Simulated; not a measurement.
# Li: one contact scaled, part 2 of 2

Aim: change the length of one contact in Li (Li1–Li2) by moving its two atoms, all else held, and follow energy and force. The runs shown use LAPW and crystal datasets. Companion runs by PAW are cited. Its runs: the reference run (LAPW); shortest bond scaled by 1 (crystal datasets); shortest bond scaled by 0.94 (LAPW); shortest bond scaled by 0.88 (LAPW); shortest bond scaled by 0.76 (LAPW and crystal datasets); shortest bond scaled by 0.58 (LAPW and crystal datasets).

DFT r²SCAN; a cell built from a prototype (diamond type), not taken from measurement. «Crystal datasets» are all-electron PAW datasets made for this crystal. The steps go on from the part before.

## Step 6: Shortest bond scaled by 0.76, LAPW

File input.yaml:

```yaml
crystal:
  lattice:
    - [0.0, 2.9332963867, 2.9332963867]
    - [2.9332963867, 0.0, 2.9332963867]
    - [2.9332963867, 2.9332963867, 0.0]
  atoms:
    - { symbol: Li, position: [-0.215, -0.095, -0.095] }
    - { symbol: Li, position: [0.215, 0.095, 0.095] }
kpoints:
  mp_grid: { grid: [9, 9, 9] }
scf:
  occupations: { method: fermi_dirac, width: 0.05 }
hamiltonian:
  xc: r2scan
  pseudopotentials: { kind: all_electron, lapw: { basis_error: 0.001 } }
output:
  forces: true
  stress: true
  eigenvalues: true
  populations: true
```

On the command line:

```bash
> dft run input.yaml --threads 1 --pin off --max-ram 2048MiB --backend cpu --events-out ev --progress --plain --runs-dir out
```

Standard output (excerpt; [...] marks lines left out):

```text
Li: projections on atomic orbitals take those of the free atom 1s2 2s1, of charge +0.00 (hamiltonian.pseudopotentials.projection_atoms)
LAPW: plane waves up to 7.843 Å⁻¹, error target 1.0e-3 eV per atom; small_component_spin mean_spin; Li in spheres of 0.965 Å, 3 of its electrons in bands, Dirac shells []
[...]
Pseudopotentials: kind: all_electron
Pseudopotential: Li, LAPW, valence charge 3, Koelling and Harmon's equation, gaussian nucleus
Functional definition: r2SCAN
[...]
Crystal: 2 atoms, lattice volume = 50.477 Å³
Basis set: ecut = 234.37632446731362 eV, 411 PW (Γ), exchange–correlation at level 3
Bands: 7, of which v1, the nominal top of the filled ones, is band 3 counted from 1 (2 counted from 0)
Symmetry: 12 space group operations
Space group: R-3m (ITA 166), of the structure as read, at distance tolerance 3.7e-5 Å
k-points: 85 of 729
[...]
SCF iter   6: F=-408.835571 eV  HF=-408.835571 eV  |F-HF|=1.47e-8  |Δ(HF+E_count)|=   2.21e-7  Δρ=1.38e-6  dr2=7.15e-10  dr2_τ=1.38e-10  ethr=3.61e-10  ⟨swp⟩=3.0  Hψ=1597  notcnv=0
[...]
SCF converged after 6 iterations
Free energy (F): -408.835571 eV
[...]
E sigma→0 (E₀):  -408.833150 eV
Entropy (-TS):   -0.004841 eV (-2.420 meV/atom)
Fermi energy:    0.515043 eV
[...]
--- Forces (eV/Å), atoms counted from 1 ---
  atom   1  Li    -0.92293285     0.92293285     0.92293285
  atom   2  Li     0.92293285    -0.92293285    -0.92293285
[...]
--- Stress (GPa, compression-positive) ---
        0.233349      -5.009323      -5.009323
       -5.009323       0.233349       5.009323
       -5.009323       5.009323       0.233349
  P = ⅓ Tr σ = 0.2333 GPa (2.333 kbar)
--- Band table (eV; the first three rows and the last of 85) ---
  k-point 0: bands = ["-49.4462", "-49.2251", "-3.1826", "5.7196", "7.0760", "7.0760", "7.7990"]
[...]
--- Löwdin populations: 2 sites ---
  site symbol       q [e]
     0     Li      2.8356
     1     Li      2.8356
  spilling = 0.054789 (of n_electrons = 6.000000)
```

Wall time 6.9 s (1 thread of Arm Neoverse V1, shared host); peak memory 0.26 GiB.

Result: pressure 0.23 GPa; no gap; largest force 1.599 eV/Å.

## Step 7: Shortest bond scaled by 0.76, crystal datasets

Edit input.yaml of step 6 so:

```diff
@@ -14,3 +14,3 @@
   xc: r2scan
-  pseudopotentials: { kind: all_electron, lapw: { basis_error: 0.001 } }
+  pseudopotentials: { kind: all_electron, datasets: crystal }
 output:
@@ -19,2 +19,2 @@
   eigenvalues: true
-  populations: true
+  efg: { contact_densities: true }
```

On the command line:

```bash
> dft run input.yaml --threads 1 --pin off --max-ram 2048MiB --backend cpu --events-out ev --progress --plain --runs-dir out
```

Standard output (excerpt; [...] marks lines left out):

```text
[...]
[... 1 set-up line as earlier in the session ...]
Pseudopotential: Li, paw, valence charge 3, recommended cutoff 240 eV (normal), Koelling and Harmon's equation, gaussian nucleus
[... 1 set-up line as earlier in the session ...]
[...]
Crystal: 2 atoms, lattice volume = 50.477 Å³
Basis set: ecut = 240 eV, 411 PW (Γ), exchange–correlation on 90×90×90 points (27 copies of the dense FFT grid, shifted against one another)
Bands: 7, of which v1, the nominal top of the filled ones, is band 3 counted from 1 (2 counted from 0)
[... 2 set-up lines as earlier in the session ...]
k-points: 85 of 729
[...]
SCF iter   1: F=—  HF=-408.822826 eV  |F-HF|=—  |Δ(HF+E_count)|=         —  Δρ=5.62e-3  dr2=3.60e-2  dr2_τ=4.08e-4  ethr=6.04e-4  ⟨swp⟩=4.1  Hψ=4319  notcnv=0
[...]
  The terms above E_closure are by the made datasets' own strengths, without shells solved beside the bands.
--- Forces (eV/Å), atoms counted from 1 ---
  atom   1  Li    -0.92305871     0.92305871     0.92305871
  atom   2  Li     0.92305871    -0.92305871    -0.92305871
[...]
--- Stress (GPa, compression-positive) ---
        0.238878      -5.009401      -5.009401
       -5.009401       0.238878       5.009401
       -5.009401       5.009401       0.238878
  P = ⅓ Tr σ = 0.2389 GPa (2.389 kbar)
--- PAW observables at the nuclei: V_zz in 10²¹ V/m², potentials from the cell's mean, atoms counted from 1 ---
  atom   1  Li V_zz =    +0.269164   η = 0.0000   by run symmetry: allowed
            electrostatic potential = -159.417942 V   contact ρ = 94.279544 e/Å³
  atom   2  Li V_zz =    +0.269164   η = 0.0000   by run symmetry: allowed
            electrostatic potential = -159.417942 V   contact ρ = 94.279544 e/Å³
--- Band table (eV; the first three rows and the last of 85) ---
  k-point 0: bands = ["-49.4464", "-49.2254", "-3.1837", "5.7223", "7.0772"]
[...]
```

Wall time 11 s (1 thread of Arm Neoverse V1, shared host); peak memory 0.37 GiB.

Result: pressure 0.24 GPa; no gap; largest force 1.599 eV/Å; Vzz Li1 0.27 (η = 0.00) (10²¹ V/m²).

## Step 8: Shortest bond scaled by 0.58, LAPW

File input.yaml:

```yaml
crystal:
  lattice:
    - [0.0, 2.9332963867, 2.9332963867]
    - [2.9332963867, 0.0, 2.9332963867]
    - [2.9332963867, 2.9332963867, 0.0]
  atoms:
    - { symbol: Li, position: [-0.2825, -0.0725, -0.0725] }
    - { symbol: Li, position: [0.2825, 0.0725, 0.0725] }
kpoints:
  mp_grid: { grid: [9, 9, 9] }
scf:
  occupations: { method: fermi_dirac, width: 0.05 }
hamiltonian:
  xc: r2scan
  pseudopotentials: { kind: all_electron, lapw: { basis_error: 0.001 } }
output:
  forces: true
  stress: true
  eigenvalues: true
  populations: true
```

On the command line:

```bash
> dft run input.yaml --threads 1 --pin off --max-ram 2048MiB --backend cpu --events-out ev --progress --plain --runs-dir out
```

Standard output (excerpt; [...] marks lines left out):

```text
Li: projections on atomic orbitals take those of the free atom 1s2 2s1, of charge +0.00 (hamiltonian.pseudopotentials.projection_atoms)
LAPW: plane waves up to 10.463 Å⁻¹, error target 1.0e-3 eV per atom; small_component_spin mean_spin; Li in spheres of 0.737 Å, 3 of its electrons in bands, Dirac shells []
[...]
[... 3 set-up lines as earlier in the session ...]
[...]
Crystal: 2 atoms, lattice volume = 50.477 Å³
Basis set: ecut = 417.10869686052763 eV, 941 PW (Γ), exchange–correlation at level 3
Bands: 7, of which v1, the nominal top of the filled ones, is band 3 counted from 1 (2 counted from 0)
[... 2 set-up lines as earlier in the session ...]
k-points: 85 of 729
[...]
the run goes on from the SCF that solved its state again
SCF converged after 8 iterations
Free energy (F): -407.538424 eV
[...]
E sigma→0 (E₀):  -407.535875 eV
Entropy (-TS):   -0.005097 eV (-2.549 meV/atom)
Fermi energy:    0.458485 eV
[...]
--- Forces (eV/Å), atoms counted from 1 ---
  atom   1  Li    -2.57648936     2.57648936     2.57648936
  atom   2  Li     2.57648936    -2.57648936    -2.57648936
[...]
--- Stress (GPa, compression-positive) ---
        1.004879      -8.871324      -8.871324
       -8.871324       1.004879       8.871324
       -8.871324       8.871324       1.004879
  P = ⅓ Tr σ = 1.0049 GPa (10.049 kbar)
--- Band table (eV; the first three rows and the last of 85) ---
  k-point 0: bands = ["-51.3115", "-50.1175", "-3.1855", "6.0180", "6.0180", "6.0556", "8.5154"]
[...]
--- Löwdin populations: 2 sites ---
  site symbol       q [e]
     0     Li      2.7939
     1     Li      2.7939
  spilling = 0.068708 (of n_electrons = 6.000000)
```

Wall time 23 s (1 thread of Arm Neoverse V1, shared host); peak memory 0.53 GiB.

Result: pressure 1.00 GPa; no gap; largest force 4.463 eV/Å.

## Step 9: Shortest bond scaled by 0.58, crystal datasets

Edit input.yaml of step 8 so:

```diff
@@ -14,3 +14,3 @@
   xc: r2scan
-  pseudopotentials: { kind: all_electron, lapw: { basis_error: 0.001 } }
+  pseudopotentials: { kind: all_electron, datasets: crystal }
 output:
@@ -19,2 +19,2 @@
   eigenvalues: true
-  populations: true
+  efg: { contact_densities: true }
```

On the command line:

```bash
> dft run input.yaml --threads 1 --pin off --max-ram 2048MiB --backend cpu --events-out ev --progress --plain --runs-dir out
```

Standard output (excerpt; [...] marks lines left out):

```text
[...]
[... 1 set-up line as earlier in the session ...]
Pseudopotential: Li, paw, valence charge 3, recommended cutoff 460 eV (normal), Koelling and Harmon's equation, gaussian nucleus
[... 1 set-up line as earlier in the session ...]
[...]
Crystal: 2 atoms, lattice volume = 50.477 Å³
Basis set: ecut = 460 eV, 1139 PW (Γ), exchange–correlation on 120×120×120 points (27 copies of the dense FFT grid, shifted against one another)
Bands: 7, of which v1, the nominal top of the filled ones, is band 3 counted from 1 (2 counted from 0)
[... 2 set-up lines as earlier in the session ...]
k-points: 85 of 729
[...]
SCF iter   1: F=—  HF=-407.540444 eV  |F-HF|=—  |Δ(HF+E_count)|=         —  Δρ=8.32e-3  dr2=4.55e-2  dr2_τ=9.09e-4  ethr=7.54e-4  ⟨swp⟩=3.7  Hψ=4377  notcnv=0
[...]
  The terms above E_closure are by the made datasets' own strengths, without shells solved beside the bands.
--- Forces (eV/Å), atoms counted from 1 ---
  atom   1  Li    -2.57593294     2.57593294     2.57593294
  atom   2  Li     2.57593294    -2.57593294    -2.57593294
[...]
--- Stress (GPa, compression-positive) ---
        0.994781      -8.867494      -8.867494
       -8.867494       0.994781       8.867494
       -8.867494       8.867494       0.994781
  P = ⅓ Tr σ = 0.9948 GPa (9.948 kbar)
--- PAW observables at the nuclei: V_zz in 10²¹ V/m², potentials from the cell's mean, atoms counted from 1 ---
  atom   1  Li V_zz =    +0.739465   η = 0.0000   by run symmetry: allowed
            electrostatic potential = -157.970843 V   contact ρ = 94.139170 e/Å³
  atom   2  Li V_zz =    +0.739465   η = 0.0000   by run symmetry: allowed
            electrostatic potential = -157.970843 V   contact ρ = 94.139170 e/Å³
--- Band table (eV; the first three rows and the last of 85) ---
  k-point 0: bands = ["-51.3074", "-50.1137", "-3.1864", "6.0163", "6.0163"]
[...]
```

Wall time 15 s (1 thread of Arm Neoverse V1, shared host); peak memory 0.56 GiB.

This run gives: pressure 0.99 GPa; no gap; largest force 4.462 eV/Å; Vzz Li1 0.74 (η = 0.00) (10²¹ V/m²).

## Step 10: Side by side

Rows by PAW come from runs of the same series that aren't printed here.

Force along the bond: half the difference of the two atoms' forces, positive where it pushes them apart.

| method | length (Å) | F from the given length (eV/cell) | force along the bond (eV/Å) | pressure (GPa) | largest force (eV/Å) |
| --- | --- | --- | --- | --- | --- |
| LAPW | 1.473 | 1.690 | 4.463 | 1.00 | 4.463 |
| LAPW | 1.931 | 0.393 | 1.599 | 0.23 | 1.599 |
| LAPW | 2.235 | 0.075 | 0.564 | 0.19 | 0.564 |
| LAPW | 2.388 | 0.016 | 0.228 | 0.18 | 0.228 |
| LAPW | 2.540 | 0.000 | 0.000 | 0.20 | 0.000 |
| PAW | 1.473 | 1.695 | 4.538 | 1.11 | 4.538 |
| PAW | 1.931 | 0.392 | 1.601 | 0.24 | 1.601 |
| PAW | 2.235 | 0.075 | 0.565 | 0.17 | 0.565 |
| PAW | 2.388 | 0.016 | 0.228 | 0.18 | 0.228 |
| PAW | 2.540 | 0.000 | 0.000 | 0.19 | 0.000 |
| PAW (partial_waves polarizable) | 1.473 | – | 4.527 | 1.09 | 4.527 |
| crystal datasets | 1.473 | – | 4.462 | 0.99 | 4.462 |
| crystal datasets | 1.931 | – | 1.599 | 0.24 | 1.599 |
| crystal datasets | 2.540 | – | 0.000 | 0.20 | 0.000 |

## Step 11: Summary of results

What follows sums up all 2 parts.

```
                                                                          quantity      value
                           force along the bond, positive apart, at 1.473 Å (LAPW)  4.46 eV/Å
                            force along the bond, positive apart, at 1.473 Å (PAW)  4.54 eV/Å
force along the bond, positive apart, at 1.473 Å (PAW (partial_waves polarizable))  4.53 eV/Å
               force along the bond, positive apart, at 1.473 Å (crystal datasets)  4.46 eV/Å
                                              length at zero force (straight line)     2.54 Å
```

**Reading.** At 1.47 Å the force along the bond is 4.46 eV/Å by LAPW, and the energy stands 1.69 eV over the given length. A straight line between 2.39 and 2.54 Å puts zero force near 2.54 Å, a rough figure over so wide a step. There symmetry makes it vanish whatever the lattice constant, so this is no computed equilibrium length. With two atoms in the cell whole sublattices move, so the other contacts between the two sublattices change too; at scales over 1 some of them become the shortest. PAW's force differs from LAPW's by at most 75 meV/Å, at 1.47 Å.
